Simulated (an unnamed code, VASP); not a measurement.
Two plane-wave programs on Li2H

```xyz
3
Lattice="-1.6945 1.6945 2.7791 1.6945 -1.6945 2.7791 1.6945 1.6945 -2.7791" Properties=species:S:1:pos:R:3 pbc="T T T"
Li    0.0000    0.0000    3.2960
Li    0.0000    0.0000    2.2622
H     0.0000    0.0000    0.0000
```

Alike in both runs: task relaxation of cell and atoms; functional PBE; k mesh 8 × 8 × 8; occupations gaussian, width 0.1 eV; no spin polarisation.

```csv
,VASP,unnamed code
version,VASP 6.6.1,unnamed code
potentials or method,"VASP PAW PBE potentials, release 64 (Li_sv, H)","scalar-relativistic, plane waves, PAW"
plane-wave cutoff (eV),600,420
valence electrons in the cell,7,7
```

```csv
,VASP,unnamed code,unnamed code less VASP
"gap on the k mesh at the Fermi level, each at its own relaxed structure (eV)",none,none,-
relaxed volume (Å³/atom),14.13,14.43,+0.296
relaxed cell length with the largest relative difference (Å),3.991,4.012,+0.0210
energy change over the relaxation (meV/atom),-1831,-1569,+261.3
```

A gap of «none» marks a metal or a gap that the smearing closes.

Caveats: the cutoff is under 1.25 times the usual one of these potentials, so pressure, stress and relaxed cells hold a basis-set (Pulay) error (VASP); the volume moved by over 15 % (VASP).

Time and hardware:

|  | VASP | unnamed code |
| --- | --- | --- |
| wall time | not given | 17 s |
| run on | 1 core | 1 thread |
| processor | Intel Xeon Platinum 8259CL (Skylake/Cascade Lake) | AMD EPYC 7B13 (Zen 3) |
| launch command | `mpirun -np 1 vasp_std > vasp.out` | `dft run input.yaml --threads 1 --pin off --max-ram 2560MiB --backend cpu --events-out ev --progress --plain --runs-dir out` |

Each run was timed once on a host shared with other jobs, which can slow it. The unnamed code's time covers its whole relaxation, of 14 steps. The unnamed code was a development build. These times show the scale of the cost.
